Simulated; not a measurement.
**LaSi$_{2}$Rh$_{2}$: reading a single point**

```xyz
5
Lattice="0.0000 4.0618 0.0000 4.0618 0.0000 0.0000 2.0309 2.0309 -4.9979" Properties=species:S:1:pos:R:3 pbc="T T T"
La    0.0000    0.0000    0.0000
Si    2.0309    2.0309   -1.2495
Si    4.0618    4.0618   -3.7484
Rh    2.0309    4.0618   -2.4990
Rh    4.0618    2.0309   -2.4990
```

Method: r2SCAN, no spin polarisation; PAW, plane waves to 500 eV, 9×9×9 Γ-centred mesh, fermi-dirac occupations (width 0.1 eV), atoms fixed.

(1) Which element gives electrons and which takes them?

(2) Is the cell too large or too small?

(3) Is it stable against the elements?

(4) Metal or insulator?

(5) Where is the largest force?

Origin: a known structure type with other elements, at an estimated volume, so it need not be a known compound. Caveats: f levels without a U or exact exchange are poorly placed.

Results:

(1) Bader charges in e: La +1.51, Si +0.25, Rh -1.00. In the mean La gives up most and Rh takes most.

(2) The pressure is 10.0 GPa (compression positive), so with the atoms held at these fractions the cell would first expand.

(3) -1.10 eV an atom against the elements' usual phases (free molecules for gases, crystals otherwise, with no correction for O₂ or N₂), so it is bound against them; other compounds may still compete. Relaxing would lower it.

(4) It is a metal, with about 2.2 states/eV a cell as the mean within 0.25 eV of the Fermi level, mostly Rh d (34 %), La d (30 %) and Si p (23 %).

(5) The largest is on Si3 (and as large on other atoms): 0.13 eV/Å, components (0.00, 0.00, 0.13). It makes 58° with the line to a nearest neighbour, Rh4 at 2.38 Å.

Time and hardware: the run behind this (5 atoms in its input) took 58 s of wall time on one thread (processor not recorded). The program was a development build.
